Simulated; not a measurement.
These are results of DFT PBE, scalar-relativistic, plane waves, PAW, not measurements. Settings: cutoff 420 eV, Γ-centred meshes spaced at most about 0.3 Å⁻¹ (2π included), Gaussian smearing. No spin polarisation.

These are static total energies at zero pressure.

**Question.** Order these relaxed structures of AlAuC4N4 by energy, lowest first, with the energy over the lowest of them.
1.

```xyz
10
Lattice="6.1477 0.0000 0.0000 0.0000 6.1477 0.0000 0.0000 0.0000 6.1477" Properties=species:S:1:pos:R:3 pbc="T T T"
Al    0.0000    0.0000    0.0000
C     1.1374    1.1374    1.1374
C     1.1374    5.0103    5.0103
C     5.0103    1.1374    5.0103
C     5.0103    5.0103    1.1374
Au    3.0739    3.0739    3.0739
N     1.8087    1.8087    1.8087
N     1.8087    4.3390    4.3390
N     4.3390    1.8087    4.3390
N     4.3390    4.3390    1.8087
```

2.

```xyz
10
Lattice="5.8896 0.0000 0.0000 0.0000 5.8896 0.0000 0.0000 0.0000 5.8896" Properties=species:S:1:pos:R:3 pbc="T T T"
Al    2.9448    2.9448    2.9448
C     1.2033    1.2033    1.2033
C     1.2033    4.6864    4.6864
C     4.6864    1.2033    4.6864
C     4.6864    4.6864    1.2033
Au    0.0000    0.0000    0.0000
N     1.8810    1.8810    1.8810
N     1.8810    4.0086    4.0086
N     4.0086    1.8810    4.0086
N     4.0086    4.0086    1.8810
```

**Answer.** 2 (0 meV/atom), 1 (250 meV/atom). Forms: cell 2 P-43m; cell 1 P-43m. Both come from invented guesses. Even the lowest of the cells shown lies +0.17 eV/atom against the elements.

Spin–orbit coupling, which can matter for Au, is left out. Cells relaxed within their symmetry can be saddle points. Some structure types and database cells were kept out of the candidates from the start, so a known form may be missing.
